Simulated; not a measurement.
Input and command of a plane-wave DFT calculation:

```yaml
crystal:
  lattice:
    - [3.5660920269, 0.0, 0.0]
    - [-1.7830460135, 3.0883262876, 0.0]
    - [0.0, 0.0, 15.4347483593]
  atoms:
    - { symbol: Na, position: [0.3333333333, 0.6666666667, 0.39679] }
    - { symbol: Na, position: [0.6666666667, 0.3333333333, 0.89679] }
    - { symbol: Na, position: [0.3333333333, 0.6666666667, 0.10321] }
    - { symbol: Na, position: [0.6666666667, 0.3333333333, 0.60321] }
    - { symbol: Hf, position: [0.0, 0.0, 0.5] }
    - { symbol: Hf, position: [0.0, 0.0, 0.0] }
    - { symbol: O, position: [0.6666666667, 0.3333333333, 0.32934] }
    - { symbol: O, position: [0.3333333333, 0.6666666667, 0.82934] }
    - { symbol: O, position: [0.6666666667, 0.3333333333, 0.17066] }
    - { symbol: O, position: [0.3333333333, 0.6666666667, 0.67066] }
basis:
  ecutwfc: 420
kpoints:
  mp_grid: { grid: [6, 6, 2] }
hamiltonian:
  xc: pbe
scf:
  occupations: { method: gaussian, width: 0.1 }
  lower_state_search: "off"
output:
  forces: true
  stress: true
  eigenvalues: true
```

```bash
dft run input.yaml --threads 1 --pin off --max-ram 2560MiB --backend cpu --events-out ev --progress --plain --runs-dir out
```

Processor: Arm Neoverse V1, 1 thread, on a host shared with other jobs.

Estimate time, memory and problem size.

About 11 s on 1 thread of Arm Neoverse V1, on a shared host, peak memory 0.47 GiB. It solves 68 bands at 14 k points (the mesh reduced by the symmetry that the task leaves, which can be less than the crystal's) with about 3273 plane waves, in 8 SCF iterations.
